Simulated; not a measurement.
**MgSe (zincblende): gap against strain (epitaxial in the xy plane)**

MgSe built on the zincblende prototype, relaxed with r2SCAN in a plane-wave code, then strained (epitaxial in the xy plane; changes of length per length, axes as in the cell below) with the atoms relaxed again within the symmetry that is left. The symmetry is F-43m (No. 216, cubic); a = 5.947 Å in the conventional setting, 26.29 Å³ an atom. Around Mg lie 4 Se at 2.58 Å; around Se lie 4 Mg at 2.58 Å. (Calculated; spin-unpolarised; the phase may be known or hypothetical.)

```
Mg Se
1.0
     0.00000    2.97354    2.97354
     2.97354    0.00000    2.97354
     2.97354    2.97354    0.00000
Mg Se
1 1
Direct
  0.00000 0.00000 0.00000
  0.25000 0.25000 0.25000
```

Gaps are the least over each mesh (PBE 8×8×8, r2SCAN 8×8×8, HSE06 6×6×6 when unstrained) and the special points, which keep their unstrained names; stress is the change from the unstrained cell, compression positive.

```csv
strain (%),free normal strain (%),"gap, PBE (eV)","gap, r2SCAN (eV)","gap, HSE06 (eV)","edges, HSE06","in-plane stress, r2SCAN (GPa)","energy rise, r2SCAN (meV/atom)"
-1.34,+1.78,2.651,3.341,3.627,Γ,+0.67,1.4
0.0,0.00,2.647,3.334,3.620,Γ,0.00,0.0
+1.5,-2.12,2.543,3.226,3.511,Γ,-0.66,1.7
+2.5,-3.61,2.477,3.157,3.441,Γ,-1.04,4.4
```

Task: Estimate the row for a strain of +2.27 %.

Result:
```csv
strain (%),free normal strain (%),"gap, PBE (eV)","gap, r2SCAN (eV)","gap, HSE06 (eV)","edges, HSE06","in-plane stress, r2SCAN (GPa)","energy rise, r2SCAN (meV/atom)"
+2.27,-3.25,2.492,3.173,3.456,Γ,-0.96,3.7
```

Between zero and the nearest strains the slope of the HSE06 gap against strain is -0.005 eV per percent for negative and -0.073 for positive strain.

The runs are scalar-relativistic, without spin-orbit coupling.

The meshes of the hybrids are coarse, so their gaps aren't converged to the digits shown.

Wall-clock times with 2 atoms in the input: PBE single point (5 runs), 1.2 to 1.8 s each; r2SCAN single point (5 runs), 2.6 to 3.9 s each; HSE06 single point (5 runs), 31 to 38 s each. They ran on 4 threads of Arm Neoverse V1 (where recorded). Launch command of the longest: `dft run input.yaml --threads 4 --pin off --max-ram 4608MiB --backend cpu --events-out ev --progress --plain --runs-dir out`. Each time covers all that its run computed. Some hosts were shared with other jobs. The program was a development build.
